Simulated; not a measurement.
# Structures of YBe3: which is lowest?

Plane-wave DFT with scalar-relativistic PAW potentials, cutoff 420 eV, Γ-centred meshes chosen by cell and gap, Gaussian smearing with energies taken to zero width. Every cell was relaxed (cell and atoms) in a run of its own, within the symmetry of its start. Functional: PBE.

Relaxed structures (starts from databases or built by putting these elements on another compound's sites):
A. Pm-3n, 8 atoms in the computed cell, a = 4.949 Å; sites (symmetry × multiplicity) Y m-3. × 2, Be -4m.2 × 6; start: built
B. P1, 8 atoms in the computed cell, a = 4.532 Å, b = 4.771 Å, c = 5.769 Å, α = 73.5°, β = 82.3°, γ = 72.1°; sites (symmetry × multiplicity) Y 1 × 1 + 1 × 1, Be 1 × 1 + 1 × 1 + 1 × 1 + 1 × 1 + 1 × 1 + 1 × 1; start: built

Task: Rank them by energy. Could pressure change the order?

Result:
| structure | group | E − E(lowest) (meV/atom) | V (Å³/atom) | gap on mesh (eV) |
| --- | --- | --- | --- | --- |
| B | P1 | 0.0 | 14.20 | 0.00 |
| A | Pm-3n | 586 | 15.15 | 0.00 |

B is lowest, 586 meV/atom under A. The lowest is also the densest of these, so pressure wouldn't bring one of the others in at first order. Other structures may lie lower than all of these, and vibrations aren't counted.

Cost: of two timed runs behind this (PBE cell relaxation; inputs of 8 atoms), the shorter took 25 s of wall time and the longer 14 min, on one thread of Arm Neoverse V2. Launch command: `dft run input.yaml --threads 1 --pin off --max-ram 2560MiB --backend cpu --events-out ev --progress --plain --runs-dir out`. The hosts were shared, and the program was a development build.
